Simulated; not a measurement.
TiTe, 2 atoms in the cell. It takes space group I4/mmm (No. 139, tetragonal). The conventional cell has a = 4.313 Å, b = 4.313 Å, c = 6.222 Å, α = 90.00°, β = 90.00°, γ = 90.00°. Around Ti (site symmetry 4/mmm) lie 6 Te at 3.05 to 3.11 Å. Te (site symmetry 4/mmm) has 6 Ti at 3.05 to 3.11 Å as nearest neighbours. The cell comes from a database or a generator and needn't be the stable form of this composition. The cell isn't the ideal one: strained by +2 %.

| Quantity | Value |
| --- | --- |
| Program | unnamed code |
| Task | relaxation of the atoms |
| Functional | PBE |
| Potentials or basis | built-in PAW |
| Cutoff | 420 eV (not typed: the program's choice for these potentials) |
| k mesh | 8 × 8 × 8 |
| Occupations | fermi-dirac, width 0.05 eV |
| Spin | no spin polarisation |

Potentials or basis: built-in PAW.

Command:

```bash
$ dft run input.yaml --threads 2 --pin off --max-ram 5632MiB --backend cpu --events-out ev --progress --plain --runs-dir out
```

Hardware: 2 threads of Arm Neoverse V2, with other jobs on the host.

Task: How long does it take, and how much memory?

Result: It took 2 s on 2 threads of Arm Neoverse V2 (shared host), peak memory 0.38 GiB. Counts: scf iterations 6, plane waves 1147, k points 59, bands 18, ion steps 1.
